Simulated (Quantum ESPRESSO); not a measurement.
# Ag20Pb in Quantum ESPRESSO: relaxation of the atoms with LDA

Aim: the relaxation of the atoms of Ag20Pb with LDA.

Program: Quantum ESPRESSO 7.5. These are calculated values, not measurements. Logs are shortened: lines on timing, memory, paths and dates and some standing lists are left out, and cuts for length are marked.

## 1. The slab as given

The cell holds a slab with vacuum, 21 atoms: a = 4.985 Å, b = 4.985 Å, c = 26.099 Å, α = 90.00°, β = 90.00°, γ = 60.00°.

## 2. Relaxation of the atoms, LDA

pw.in

```
&CONTROL
  calculation = 'relax'
  prefix = 'pwscf'
  outdir = './tmp'
  pseudo_dir = './pseudo'
  tprnfor = .true.
  disk_io = 'low'
  nstep = 40
  forc_conv_thr = 0.0004
  etot_conv_thr = 1d-05
/
&SYSTEM
  ibrav = 0
  nat = 21
  ntyp = 2
  ecutwfc = 56
  ecutrho = 448
  nbnd = 241
  occupations = 'smearing'
  smearing = 'fd'
  degauss = 0.00367493
/
&ELECTRONS
  conv_thr = 4.2d-09
  electron_maxstep = 120
  mixing_beta = 0.5
/
&IONS
  ion_dynamics = 'bfgs'
/
ATOMIC_SPECIES
Ag   107.8682 ag_lda_v1.4.uspp.F.UPF
Pb   207.2000 pb_lda_v1.uspp.F.UPF
CELL_PARAMETERS angstrom
   4.3168868991    2.4923558133    0.0000000000
   0.0000000000    4.9847116266    0.0000000000
   0.0000000000    0.0000000000   26.0988935736
ATOMIC_POSITIONS crystal
Ag     0.0000000000    0.0000000000    0.2298948031
Ag     0.3333333333    0.0000000000    0.3199298688
Ag     0.0000000000    0.3333333333    0.4099649344
Ag     0.0000000000    0.0000000000    0.5000000000
Ag     0.3333333333    0.0000000000    0.5900350656
Ag     0.0000000000    0.3333333333    0.6800701312
Pb     0.0000000000    0.0000000000    0.7854315171
Ag     0.3333333333    0.3333333333    0.2298948031
Ag     0.6666666667    0.3333333333    0.3199298688
Ag     0.3333333333    0.6666666667    0.4099649344
Ag     0.3333333333    0.3333333333    0.5000000000
Ag     0.6666666667    0.3333333333    0.5900350656
Ag     0.3333333333    0.6666666667    0.6800701312
Ag     0.3333333333    0.3333333333    0.7701051969
Ag     0.6666666667    0.6666666667    0.2298948031
Ag     0.0000000000    0.6666666667    0.3199298688
Ag     0.6666666667    0.0000000000    0.4099649344
Ag     0.6666666667    0.6666666667    0.5000000000
Ag     0.0000000000    0.6666666667    0.5900350656
Ag     0.6666666667    0.0000000000    0.6800701312
Ag     0.6666666667    0.6666666667    0.7701051969
K_POINTS automatic
7 7 1 0 0 0
```

Potentials or basis: GBRV 1.5 LDA.

Command:

```sh
$ OMP_NUM_THREADS=1 mpirun -n 8 pw.x -nk 2 -in pw.in > pw.out
```

pw.out:

```text
This program is part of the open-source Quantum ESPRESSO suite
     for quantum simulation of materials; please cite
[... 6 lines left out ...]
     using ibrav=0 with symmetry is DISCOURAGED, use correct ibrav instead

     K-points division:     npool     =       2
     Subspace diagonalization in iterative solution of the eigenvalue problem:
     one sub-group per band group will be used
     scalapack distributed-memory algorithm (size of sub-group:  2*  2 procs)

     --------------------
     sticks:   dense  smooth     PW     G-vecs:    dense   smooth      PW
     Min         681     342     94               151699    53660    8034
     Max         682     343     95               151722    53685    8057
     Sum        2725    1369    379               606837   214675   32195

     Using Slab Decomposition

     bravais-lattice index     =            0
     lattice parameter (alat)  =       9.4197  a.u.
     unit-cell volume          =    3789.9145 (a.u.)^3
     number of atoms/cell      =           21
     number of atomic types    =            2
     number of electrons       =       394.00
     number of Kohn-Sham states=          241
     kinetic-energy cutoff     =      56.0000  Ry
     charge density cutoff     =     448.0000  Ry
     scf convergence threshold =      4.2E-09
     mixing beta               =       0.5000
     number of iterations used =            8  plain     mixing
     energy convergence thresh.=      1.0E-05
     force convergence thresh. =      4.0E-04
     Exchange-correlation= SLA  PZ   NOGX NOGC
                           (   1   1   0   0   0   0   0)
     nstep                     =           40

     celldm(1)=   9.419740  celldm(2)=   0.000000  celldm(3)=   0.000000
     celldm(4)=   0.000000  celldm(5)=   0.000000  celldm(6)=   0.000000

     crystal axes: (cart. coord. in units of alat)
               a(1) = (   0.866025   0.500000   0.000000 )
               a(2) = (   0.000000   1.000000   0.000000 )
               a(3) = (   0.000000   0.000000   5.235788 )

     reciprocal axes: (cart. coord. in units 2 pi/alat)
               b(1) = (  1.154701  0.000000  0.000000 )
               b(2) = ( -0.577350  1.000000  0.000000 )
               b(3) = (  0.000000  0.000000  0.190993 )

     PseudoPot. # 1 for Ag read from file:
     ag_lda_v1.4.uspp.F.UPF
     Pseudo is Ultrasoft + core correction, Zval = 19.0
     Generated by new atomic code, or converted to UPF format
     Using radial grid of  887 points,  6 beta functions with:
                l(1) =   0
                l(2) =   0
                l(3) =   1
                l(4) =   1
                l(5) =   2
                l(6) =   2
     Q(r) pseudized with  6 coefficients,  rinner =    1.300   1.300   1.300
                                                       1.300   1.300

     PseudoPot. # 2 for Pb read from file:
     pb_lda_v1.uspp.F.UPF
     Pseudo is Ultrasoft + core correction, Zval = 14.0
     Generated by new atomic code, or converted to UPF format
     Using radial grid of  899 points,  6 beta functions with:
                l(1) =   0
                l(2) =   0
                l(3) =   1
                l(4) =   1
                l(5) =   2
                l(6) =   2
     Q(r) pseudized with  6 coefficients,  rinner =    1.000   1.000   1.000
                                                       1.000   1.000

     atomic species   valence    mass     pseudopotential
     Ag               19.00   107.86820     Ag( 1.00)
     Pb               14.00   207.20000     Pb( 1.00)

      6 Sym. Ops. (no inversion) found

   Cartesian axes

     site n.     atom                  positions (alat units)
         1        Ag     tau(   1) = (   0.0000000   0.0000000   1.2036805  )
         2        Ag     tau(   2) = (   0.2886751   0.1666667   1.6750850  )
         3        Ag     tau(   3) = (   0.0000000   0.3333333   2.1464895  )
         4        Ag     tau(   4) = (   0.0000000   0.0000000   2.6178940  )
         5        Ag     tau(   5) = (   0.2886751   0.1666667   3.0892985  )
         6        Ag     tau(   6) = (   0.0000000   0.3333333   3.5607031  )
[... 13 lines left out ...]
        20        Ag     tau(  20) = (   0.5773503   0.3333333   3.5607031  )
        21        Ag     tau(  21) = (   0.5773503   1.0000000   4.0321076  )

     number of k points=     8  Fermi-Dirac smearing, width (Ry)=  0.0037
                       cart. coord. in units 2pi/alat
        k(    1) = (   0.0000000   0.0000000   0.0000000), wk =   0.0408163
        k(    2) = (  -0.0824786   0.1428571   0.0000000), wk =   0.2448980
        k(    3) = (  -0.1649572   0.2857143   0.0000000), wk =   0.2448980
        k(    4) = (  -0.2474358   0.4285714   0.0000000), wk =   0.2448980
        k(    5) = (  -0.0000000   0.2857143   0.0000000), wk =   0.2448980
        k(    6) = (  -0.0824786   0.4285714   0.0000000), wk =   0.4897959
        k(    7) = (   0.4123930  -0.4285714   0.0000000), wk =   0.2448980
        k(    8) = (   0.5773503  -0.4285714   0.0000000), wk =   0.2448980

     Dense  grid:   606837 G-vectors     FFT dimensions: (  64,  64, 360)

     Smooth grid:   214675 G-vectors     FFT dimensions: (  45,  45, 240)

     Initial potential from superposition of free atoms

     starting charge     383.9976, renormalised to     394.0000

     negative rho (up, down):  1.649E-02 0.000E+00
     Starting wfcs are  269 randomized atomic wfcs

     Self-consistent Calculation

     iteration #  1     ecut=    56.00 Ry     beta= 0.50
     Davidson diagonalization with overlap
     ethr =  1.00E-02,  avg # of iterations =  6.4

     negative rho (up, down):  1.518E-02 0.000E+00

     total energy              =   -5681.13309433 Ry
     estimated scf accuracy    <     552.17722475 Ry

     iteration #  2     ecut=    56.00 Ry     beta= 0.50
     Davidson diagonalization with overlap
     ethr =  1.00E-02,  avg # of iterations = 25.4

     negative rho (up, down):  2.933E-04 0.000E+00

     total energy              =   -4834.92177408 Ry
     estimated scf accuracy    <   96104.65029174 Ry
[... 61 lines left out ...]
     total energy              =   -6078.11272544 Ry
     estimated scf accuracy    <      11.54100855 Ry

     iteration # 10     ecut=    56.00 Ry     beta= 0.50
     Davidson diagonalization with overlap
     ethr =  2.70E-03,  avg # of iterations =  2.0

     negative rho (up, down):  2.013E-02 0.000E+00

     total energy              =   -6077.91033614 Ry
     estimated scf accuracy    <       4.47169732 Ry

[... 336 further cycles ...]
     iteration #  2     ecut=    56.00 Ry     beta= 0.50
     Davidson diagonalization with overlap
     ethr =  4.46E-09,  avg # of iterations =  2.5

     negative rho (up, down):  1.622E-02 0.000E+00

     total energy              =   -6078.05068342 Ry
     estimated scf accuracy    <       0.00801520 Ry

     iteration #  3     ecut=    56.00 Ry     beta= 0.50
     Davidson diagonalization with overlap
     ethr =  4.46E-09,  avg # of iterations =  2.0

     negative rho (up, down):  1.622E-02 0.000E+00

     total energy              =   -6078.05085595 Ry
     estimated scf accuracy    <       0.00001422 Ry

     iteration #  4     ecut=    56.00 Ry     beta= 0.50
     Davidson diagonalization with overlap
     ethr =  3.61E-09,  avg # of iterations =  1.0
[... 51 lines left out ...]
     iteration # 10     ecut=    56.00 Ry     beta= 0.50
     Davidson diagonalization with overlap
     ethr =  1.39E-13,  avg # of iterations =  2.8

     negative rho (up, down):  1.622E-02 0.000E+00

     total energy              =   -6078.05085705 Ry
     estimated scf accuracy    <          6.0E-11 Ry

     iteration # 11     ecut=    56.00 Ry     beta= 0.50
     Davidson diagonalization with overlap
     ethr =  1.00E-13,  avg # of iterations =  1.0

     negative rho (up, down):  1.622E-02 0.000E+00

     End of self-consistent calculation

          k = 0.0000 0.0000 0.0000 ( 26829 PWs)   bands (ev):

   -82.5506 -82.5400 -82.5380 -82.5293 -82.5233 -82.5213 -82.5213 -82.5148
   -82.5135 -82.5135 -82.5091 -82.5054 -82.5054 -82.4991 -82.4991 -82.4888
   -82.4826 -82.2873 -82.2699 -82.2637 -46.1774 -46.1569 -46.1569 -46.1507
   -46.1311 -46.1311 -46.1288 -46.1250 -46.1250 -46.1247 -46.1179 -46.1179
   -46.1178 -46.1169 -46.1067 -46.1067 -46.1007 -46.0999 -46.0980 -46.0938
   -46.0938 -46.0815 -46.0815 -46.0777 -46.0777 -46.0765 -46.0746 -46.0558
[... 22 lines left out ...]
    15.4726  15.5302  15.7903  15.9837  16.0814  16.1423  16.6728  16.7047
[... 169 lines left out ...]
    17.0507  17.1383  17.2140  17.3568  17.5009  17.6913  18.0680  18.1923
    18.3467  18.4598  18.6275  18.7984  18.9507  19.0713  19.2502  19.3929
    19.4285

          k = 0.4124-0.4286 0.0000 ( 26850 PWs)   bands (ev):

   -82.5466 -82.5438 -82.5284 -82.5284 -82.5239 -82.5210 -82.5197 -82.5190
   -82.5159 -82.5110 -82.5094 -82.5071 -82.5048 -82.5033 -82.5008 -82.4868
   -82.4849 -82.2845 -82.2695 -82.2669 -46.1646 -46.1580 -46.1544 -46.1476
   -46.1450 -46.1422 -46.1407 -46.1336 -46.1317 -46.1264 -46.1212 -46.1209
   -46.1122 -46.1116 -46.1038 -46.1031 -46.0955 -46.0948 -46.0867 -46.0843
   -46.0780 -46.0725 -46.0697 -46.0668 -46.0610 -46.0522 -46.0495 -46.0472
[... 22 lines left out ...]
    17.2428  17.5359  17.6160  17.6940  17.9477  17.9849  18.1009  18.1793
    18.2044  18.3408  18.3719  18.5703  18.9813  19.1686  19.3232  19.6424
    19.8508

          k = 0.5774-0.4286 0.0000 ( 26833 PWs)   bands (ev):

   -82.5461 -82.5442 -82.5290 -82.5259 -82.5259 -82.5211 -82.5191 -82.5179
   -82.5175 -82.5107 -82.5090 -82.5079 -82.5046 -82.5028 -82.5015 -82.4865
   -82.4852 -82.2845 -82.2690 -82.2674 -46.1645 -46.1489 -46.1470 -46.1457
   -46.1400 -46.1398 -46.1375 -46.1345 -46.1314 -46.1306 -46.1239 -46.1184
   -46.1179 -46.1106 -46.1049 -46.1033 -46.0996 -46.0979 -46.0959 -46.0929
   -46.0826 -46.0737 -46.0728 -46.0681 -46.0607 -46.0489 -46.0485 -46.0476
[... 22 lines left out ...]
    16.8546  16.9533  17.2367  17.3090  17.5095  17.6954  17.8114  17.8496
    17.9695  18.2266  18.5291  18.6806  18.8828  19.0213  19.1038  19.2101
    19.2730

     the Fermi energy is     9.3502 ev

!    total energy              =   -6078.05085705 Ry
     estimated scf accuracy    <          5.5E-12 Ry
     smearing contrib. (-TS)   =      -0.00370208 Ry
     internal energy E=F+TS    =   -6078.04715497 Ry

     The total energy is F=E-TS. E is the sum of the following terms:
     one-electron contribution =  -35296.13436648 Ry
     hartree contribution      =   17738.74720852 Ry
     xc contribution           =    -635.53518938 Ry
     ewald contribution        =   12114.87519237 Ry

     convergence has been achieved in  11 iterations

     negative rho (up, down):  1.622E-02 0.000E+00

     Forces acting on atoms (cartesian axes, Ry/au):

     atom    1 type  1   force =     0.00000000    0.00000000    0.00018428
     atom    2 type  1   force =     0.00000942    0.00000544   -0.00006745
     atom    3 type  1   force =     0.00000000   -0.00005636   -0.00007114
     atom    4 type  1   force =    -0.00000000   -0.00000000    0.00009744
     atom    5 type  1   force =     0.00006343    0.00003662   -0.00007058
     atom    6 type  1   force =    -0.00000000   -0.00012794    0.00015157
[... 13 lines left out ...]
     atom   20 type  1   force =     0.00011080    0.00006397    0.00015157
     atom   21 type  1   force =    -0.00000000    0.00000000   -0.00001119

     Total force =     0.000589     Total SCF correction =     0.000007
     Energy error            =      1.7E-06 Ry
     Gradient error          =      2.7E-04 Ry/Bohr

     bfgs converged in  24 scf cycles and  23 bfgs steps
     (criteria: energy <  1.0E-05 Ry, force <  4.0E-04 Ry/Bohr)

     End of BFGS Geometry Optimization

     Final energy             =   -6078.0508570513 Ry

Begin final coordinates

ATOMIC_POSITIONS (crystal)
Ag               0.0000000000       -0.0000000000        0.2390981921
Ag               0.3335836458       -0.0000000000        0.3257489030
Ag              -0.0000000000        0.3333317620        0.4125961649
Ag               0.0000000000       -0.0000000000        0.4998849706
Ag               0.3345566975       -0.0000000000        0.5869178905
Ag               0.0000000000        0.3312153646        0.6741643844
Pb              -0.0000000000        0.0000000000        0.7778593206
Ag               0.3333333333        0.3333333333        0.2390658184
Ag               0.6664163542        0.3335836458        0.3257489030
Ag               0.3333317620        0.6666682380        0.4125961649
Ag               0.3333333333        0.3333333333        0.4996712541
Ag               0.6654433025        0.3345566975        0.5869178905
Ag               0.3312153646        0.6687846354        0.6741643844
Ag               0.3333333333        0.3333333333        0.7613638318
Ag               0.6666666667        0.6666666667        0.2390658184
Ag              -0.0000000000        0.6664163542        0.3257489030
Ag               0.6666682380        0.0000000000        0.4125961649
Ag               0.6666666667        0.6666666667        0.4996712541
Ag               0.0000000000        0.6654433025        0.5869178905
Ag               0.6687846354       -0.0000000000        0.6741643844
Ag               0.6666666667        0.6666666667        0.7613638318
End final coordinates

=------------------------------------------------------------------------------=
   JOB DONE.
=------------------------------------------------------------------------------=
```

Run time: 2.7 h. Hardware: 8 MPI ranks of Arm Neoverse V2, shared host; peak memory 4.8 GiB.

Results:

```
Free energy                  : -82696.0947 eV
Energy gained by relaxing    : 9.4 meV/atom
Ionic steps                  : 24
Largest force after relaxing : 0.007 eV/Å
Band gap on the k mesh       : none (metal or under the smearing width)
```

Forces on the atoms (eV/Å):
```
Ag   0.000  0.000  0.005
Ag   0.000  0.000 -0.002
Ag   0.000 -0.001 -0.002
Ag   0.000  0.000  0.003
Ag   0.002  0.001 -0.002
Ag   0.000 -0.003  0.004
Pb   0.000  0.000 -0.007
Ag   0.000  0.000  0.004
Ag   0.000  0.000 -0.002
Ag  -0.001  0.001 -0.002
Ag   0.000  0.000 -0.001
Ag  -0.002  0.001 -0.002
Ag  -0.003  0.002  0.004
Ag   0.000  0.000  0.000
Ag   0.000  0.000  0.004
Ag   0.000  0.000 -0.002
Ag   0.001  0.001 -0.002
Ag   0.000  0.000 -0.001
Ag   0.000 -0.002 -0.002
Ag   0.003  0.002  0.004
Ag   0.000  0.000  0.000
```

Step by step:
| step | energy change (eV) | largest force (eV/Å) |
| --- | --- | --- |
| 1 | 0.0000 | 0.3086 |
| 2 | -0.0084 | 0.2916 |
| 3 | -0.0172 | 0.2731 |
| 4 | -0.0295 | 0.2456 |
| 5 | -0.0464 | 0.2045 |
| 6 | -0.0683 | 0.1437 |
| 7 | -0.0931 | 0.1777 |
| 8 | -0.1137 | 0.2540 |
| 9 | -0.1225 | 0.2535 |
| 10 | -0.1366 | 0.2149 |
| 11 | -0.1596 | 0.2112 |
| 12 | -0.1810 | 0.1941 |
| 13 | -0.1873 | 0.1358 |
| 14 | -0.1924 | 0.0843 |
| 15 | -0.1943 | 0.0662 |
| 16 | -0.1954 | 0.0457 |
| 17 | -0.1960 | 0.0388 |
| 18 | -0.1962 | 0.0357 |
| 19 | -0.1964 | 0.0315 |
| 20 | -0.1965 | 0.0267 |
| 21 | -0.1966 | 0.0214 |
| 22 | -0.1967 | 0.0175 |
| 23 | -0.1968 | 0.0121 |
| 24 | -0.1968 | 0.0070 |

Final structure:
```cif
data_structure
_symmetry_space_group_name_H-M 'P 1'
_symmetry_Int_Tables_number 1
_cell_length_a 4.9847
_cell_length_b 4.9847
_cell_length_c 26.0989
_cell_angle_alpha 90.000
_cell_angle_beta 90.000
_cell_angle_gamma 60.000
_cell_volume 561.61
loop_
_atom_site_label
_atom_site_type_symbol
_atom_site_fract_x
_atom_site_fract_y
_atom_site_fract_z
_atom_site_occupancy
Ag1 Ag 0.00000 0.00000 0.23910 1
Ag2 Ag 0.33358 0.00000 0.32575 1
Ag3 Ag 0.00000 0.33333 0.41260 1
Ag4 Ag 0.00000 0.00000 0.49988 1
Ag5 Ag 0.33456 0.00000 0.58692 1
Ag6 Ag 0.00000 0.33122 0.67416 1
Pb1 Pb 0.00000 0.00000 0.77786 1
Ag7 Ag 0.33333 0.33333 0.23907 1
Ag8 Ag 0.66642 0.33358 0.32575 1
Ag9 Ag 0.33333 0.66667 0.41260 1
Ag10 Ag 0.33333 0.33333 0.49967 1
Ag11 Ag 0.66544 0.33456 0.58692 1
Ag12 Ag 0.33122 0.66878 0.67416 1
Ag13 Ag 0.33333 0.33333 0.76136 1
Ag14 Ag 0.66667 0.66667 0.23907 1
Ag15 Ag 0.00000 0.66642 0.32575 1
Ag16 Ag 0.66667 0.00000 0.41260 1
Ag17 Ag 0.66667 0.66667 0.49967 1
Ag18 Ag 0.00000 0.66544 0.58692 1
Ag19 Ag 0.66878 0.00000 0.67416 1
Ag20 Ag 0.66667 0.66667 0.76136 1
```

The run has no spin-orbit coupling, so splittings on Pb are missing.
